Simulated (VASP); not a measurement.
Set up this calculation in VASP 6.6.1, as the native input.

```
Task                   : relaxation of the atoms
Functional             : PBEsol
Potentials or basis    : VASP PAW PBE potentials, release 64 (Au)
Cutoff                 : 320 eV
k mesh                 : 5 × 5 × 5
Occupations            : fermi-dirac, width 0.05 eV
Spin                   : no spin polarisation
Further INCAR settings : ALGO = Normal; EDIFF = 1e-06; IBRION = 2; EDIFFG = -0.01; NSW = 60
```

The structure of Au (a cell with a defect) lies in POSCAR:

```
Au
1.0
    8.1620000000      0.0000000000      0.0000000000
    0.0000000000      8.1620000000      0.0000000000
    0.0000000000      0.0000000000      8.1620000000
Au
31
Direct
    0.0000000000      0.0000000000      0.5000000000
    0.0000000000      0.5000000000      0.0000000000
    0.0000000000      0.5000000000      0.5000000000
    0.5000000000      0.0000000000      0.0000000000
    0.5000000000      0.0000000000      0.5000000000
    0.5000000000      0.5000000000      0.0000000000
    0.5000000000      0.5000000000      0.5000000000
    0.0000000000      0.2500000000      0.2500000000
    0.0000000000      0.2500000000      0.7500000000
    0.0000000000      0.7500000000      0.2500000000
    0.0000000000      0.7500000000      0.7500000000
    0.5000000000      0.2500000000      0.2500000000
    0.5000000000      0.2500000000      0.7500000000
    0.5000000000      0.7500000000      0.2500000000
    0.5000000000      0.7500000000      0.7500000000
    0.2500000000      0.0000000000      0.2500000000
    0.2500000000      0.0000000000      0.7500000000
    0.2500000000      0.5000000000      0.2500000000
    0.2500000000      0.5000000000      0.7500000000
    0.7500000000      0.0000000000      0.2500000000
    0.7500000000      0.0000000000      0.7500000000
    0.7500000000      0.5000000000      0.2500000000
    0.7500000000      0.5000000000      0.7500000000
    0.2500000000      0.2500000000      0.0000000000
    0.2500000000      0.2500000000      0.5000000000
    0.2500000000      0.7500000000      0.0000000000
    0.2500000000      0.7500000000      0.5000000000
    0.7500000000      0.2500000000      0.0000000000
    0.7500000000      0.2500000000      0.5000000000
    0.7500000000      0.7500000000      0.0000000000
    0.7500000000      0.7500000000      0.5000000000
```

The cell was built by a generator and needn't be a form met in nature.

One way to write it, as run:

INCAR

```
PREC = Accurate
ENCUT = 320
EDIFF = 1E-6
ISMEAR = -1
SIGMA = 0.05
LREAL = F
LASPH = T
NELM = 80
ALGO = Normal
ISIF = 2
LWAVE = F
LCHARG = F
GGA = PS
IBRION = 2
NSW = 60
EDIFFG = -0.01
```

KPOINTS

```
Automatic mesh
0
Gamma
  5 5 5
```

Potentials or basis: VASP PAW PBE potentials, release 64 (Au).

Run with:

```console
$ cat potpaw_PBE.64/Au/POTCAR > POTCAR
$ mpirun -np 1 vasp_std > vasp.out
```

It gave:

```yaml
Energy_gained_by_relaxing: 3.9 meV/atom
Ionic_steps: 6
Pressure_after_relaxing: -2.9 GPa
Band_gap_on_the_k_mesh: none (metal or under the smearing width)
```

Caveat: the PAW data sets were made with another functional, which shifts forces and pressure a little.

It took 28 min on 1 thread of Intel(R) Xeon(R) 6975P-C (Granite Rapids) (shared host), peak memory 0.56 GiB.
